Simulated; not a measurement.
Cu Kα1 powder pattern (kinematic, no thermal factors).
| 2θ (°) | relative intensity |
| --- | --- |
| 16.51 | 23 |
| 21.56 | 24 |
| 27.28 | 38 |
| 30.68 | 100 |
| 33.38 | 40 |
| 35.04 | 14 |
| 40.09 | 10 |
| 43.94 | 36 |
| 45.97 | 64 |
| 47.25 | 6 |
| 49.46 | 5 |
| 51.04 | 1 |
| 52.50 | 11 |
| 56.03 | 5 |
| 56.29 | 35 |
| 60.74 | 3 |
| 60.99 | 5 |
| 63.89 | 12 |
| 66.50 | 2 |
| 69.59 | 2 |
| 70.12 | 4 |
| 70.80 | 2 |
| 72.54 | 16 |
| 73.81 | 4 |
| 74.03 | 15 |
| 74.34 | 1 |
| 75.00 | 3 |
| 78.17 | 1 |
| 78.46 | 13 |
| 82.24 | 23 |
| 84.83 | 1 |
| 86.06 | 1 |
| 86.56 | 10 |
| 87.20 | 3 |

The pattern is computed from a structure relaxed with the program, DFT PBE, scalar-relativistic, plane waves, PAW. No spin polarisation. Its elements are Br, Ge.

Question: Give the structure.

Answer: GeBr₂.
Space group P4/mmm (No. 123). a = 4.118 Å, b = 4.118 Å, c = 5.364 Å, α = 90.00°, β = 90.00°, γ = 90.00°
```csv
atom,site,symmetry,x,y,z
Ge,1a,4/mmm,0.0000,0.0000,0.0000
Br,1b,4/mmm,0.0000,0.0000,0.5000
Br,1c,4/mmm,0.5000,0.5000,0.0000
```

A pattern alone doesn't exclude other cells with like lines; this is the one computed.

It was reached by relaxing an invented guess, and it needn't be the stable form of this composition.

Wall-clock times with 3 atoms in the input, where recorded: PBE cell relaxation, 27 s; PBE single point, 40 s. They ran on one thread of Arm Neoverse V2. Each time covers all that its run computed. The hosts were shared, so the times are rough. The program was a development build.
